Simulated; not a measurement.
# Te2Pd3Pb2: a short molecular-dynamics run

A trajectory of Te2Pd3Pb2, a defect cell with 14 atoms that was not relaxed first: 40 steps of 3 fs under a Nosé-Hoover thermostat at 300 K.

All numbers below are computed with an electronic-structure code (DFT PBE, plane waves, PAW, scalar-relativistic, no spin polarisation).

The cell holds 14 atoms (Pb4Pd6Te4): a = 8.577 Å, b = 5.918 Å, c = 6.565 Å, α = 92.08°, β = 92.14°, γ = 87.15°.

Coordinates:

```xyz
14
Lattice="8.5726 0.2120 -0.1613 0.1464 5.9149 -0.1085 -0.1185 -0.1154 6.5627" Properties=species:S:1:pos:R:3 pbc="T T T"
Pb    2.1123    4.5893    5.0323
Pb    6.4315    1.5834    0.9722
Pb    1.9033    1.5547    1.4431
Te    6.6728    4.4087    4.6847
Te    8.1513    1.5232    4.1859
Te    4.6835    1.6752    4.3091
Pb    4.0378    4.4122    2.2930
Te    0.4467    4.2760    2.0096
Pd    2.0020    1.6161    5.2450
Pd    6.3341    4.4134    1.1040
Pd    0.1923   -0.0356    6.4164
Pd    4.1979    2.9030    6.3236
Pd    4.2920    0.2656    0.0295
Pd    0.2245    2.9844    0.1055
```

The structure above is the start of the run; the results belong to its end.

| quantity | value |
| --- | --- |
| length | 40 steps of 3 fs |
| temperature, first and last step | 300 and 438 K |
| temperature, second half | mean 595 K, from 436 to 907 K |
| potential energy, second half | -120 meV/atom from the start |
| largest change of the conserved energy | 0.30 meV/atom |
| mean square displacement, second half | Pd 0.161, Pb 0.057, Te 0.047 Å² |

**Reading.** Against a set 300 K the second half averages 595 K, going from 907 to 438 K over that half; the potential energy of that half lies 120 meV/atom under the start, so the atoms have moved to lower-lying arrangements, and the energy set free heats the cell. The conserved energy strays from its start by at most 0.30 meV/atom, 0.3 % of the mean kinetic energy, so a step of 3 fs is short enough over this time. No atom gets farther than 0.69 Å from its start, with the drift of the whole removed, against a typical distance of 2.6 Å between sites at the start. A run of 120 fs with 14 atoms shows the motion but fixes no equilibrium value. The k-mesh is coarse for this cell.

Which input would start the first run of this session?

A: The one that was run. It is one of several that fit.

Contents of input.yaml:

```yaml
crystal:
  lattice:
    - [8.572558, 0.211991, -0.161323]
    - [0.146392, 5.914857, -0.108464]
    - [-0.118517, -0.11539, 6.562657]
  atoms:
    - { symbol: Pb, position: [0.243902, 0.782485, 0.78573] }
    - { symbol: Pb, position: [0.748434, 0.244203, 0.170571] }
    - { symbol: Pb, position: [0.220765, 0.259406, 0.229604] }
    - { symbol: Te, position: [0.776195, 0.732075, 0.745029] }
    - { symbol: Te, position: [0.956025, 0.236234, 0.665241] }
    - { symbol: Te, position: [0.550939, 0.276641, 0.674729] }
    - { symbol: Pb, position: [0.463596, 0.736609, 0.372977] }
    - { symbol: Te, position: [0.044096, 0.727567, 0.319327] }
    - { symbol: Pd, position: [0.239937, 0.280417, 0.809755] }
    - { symbol: Pd, position: [0.729258, 0.723889, 0.198122] }
    - { symbol: Pd, position: [0.035762, 0.011786, 0.978786] }
    - { symbol: Pd, position: [0.494883, 0.492263, 0.983876] }
    - { symbol: Pd, position: [0.50044, 0.027303, 0.017254] }
    - { symbol: Pd, position: [0.017918, 0.504398, 0.024856] }
kpoints:
  mp_grid: { grid: [2, 3, 2] }
magnetization:
  spin_polarized: false
scf:
  occupations: { method: gaussian, width: 0.1 }
hamiltonian:
  pseudopotentials: { kind: paw }
  xc: pbe
basis:
  ecutwfc: 420
md:
  timestep: 3.0
  n_steps: 40
  ensemble: nvt_nose_hoover
  temperature: 300.0
  initial_velocities: maxwell_boltzmann
  seed: 347406
```

Started as:

```sh
$ dft run input.yaml --threads 2 --pin off --max-ram 2560MiB --backend cpu --events-out ev --progress --plain --runs-dir out
```

Time and hardware: the run behind this (14 atoms in its input) took 8.3 min of wall time on 2 threads (processor not recorded). The program was a development build.
